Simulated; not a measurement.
Mg5ZnO6: balancing the decomposition

The calculation used an electronic-structure code, DFT PBE, scalar-relativistic, plane waves, PAW. Settings: cutoff 420 eV, Γ-centred meshes spaced at most about 0.3 Å⁻¹ (2π included), Gaussian smearing. No spin polarisation.

Formation energies are uncorrected and refer to the elements' standard structures at the same level (O₂ as a molecule).

All energies are static (0 K, no zero-point motion).

A trial structure of Mg5ZnO6 (reached from: Mg and Zn ordered on rock salt sites; relaxed: space group P4/mmm (No. 123), a = 3.019 Å, c = 12.799 Å) has a formation energy of -2.451 eV/atom. At its composition the lowest mixture among the elements and 18 reference phases computed alike (known compounds that weren't computed, and may change it: Mg21Zn25, Mg4Zn7) consists of these:

| phase | source | ΔE_f (eV/atom) |
| --- | --- | --- |
| MgO (Fm-3m) | Materials Project | -2.685 |
| ZnO (P6_3mc) | COD | -1.424 |

Problem. Write the balanced decomposition and find its energy per atom, per formula unit and per mole of formula units.

Solution. Balancing Mg, Zn and O gives Mg5ZnO6 → 5 MgO + ZnO. The left side holds 12 atoms, and the products take 10/12 (MgO) and 2/12 (ZnO) of them. The mixture therefore lies at 10/12 × (-2.685) + 2/12 × (-1.424) = -2.475 eV/atom. The reaction energy is -2.475 − (-2.451) = -0.024 eV/atom. Times 12 atoms that is -0.288 eV per Mg5ZnO6, and times 96.485 it is -28 kJ per mole of Mg5ZnO6. Decomposition is downhill, so the trial structure is unstable against this mixture. A margin this small is within the errors of the functional.
